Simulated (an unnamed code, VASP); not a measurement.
# Fe: VASP beside the unnamed code

```
CELL_PARAMETERS angstrom
-1.34982 1.34982 1.34982
1.34982 -1.34982 1.34982
1.34982 1.34982 -1.34982
ATOMIC_POSITIONS crystal
Fe 0.00000 0.00000 0.00000
```

Alike in both runs: task single point; functional LDA; k mesh 6 × 6 × 6; occupations fermi-dirac, width 0.1 eV; no spin polarisation.

```csv
,VASP,unnamed code
version,VASP 6.6.1,unnamed code
potentials or method,"VASP PAW LDA potentials, release 64 (Fe)","plane waves (420 eV) with PAW, scalar-relativistic"
plane-wave cutoff (eV),520,420
valence electrons in the cell,8,16
```

The unnamed code gave:

* pressure (GPa): 1.4

Task: Estimate VASP's values.

Result: Pressure (GPa): 1.2.

The two sets of potentials don't hold the same shells in valence. The unnamed code warned: «pseudo_functional_mismatch».

Caveats: the k mesh is coarse (spacing up to 0.55 Å⁻¹), so the values aren't converged; the run has no spin polarisation. Spin polarisation is off, so any magnetic state and its effect on volume and gap are missing.

How long it took:

- unnamed code: 0.32 s of wall time on 2 threads of an Arm Neoverse V2, started by `dft run input.yaml --threads 2 --pin off --max-ram 5120MiB --backend cpu --events-out ev --progress --plain --runs-dir out`.

Each run was timed once on a shared host, so it is rough. A run may also have computed things that aren't shown. The unnamed code was a development build.
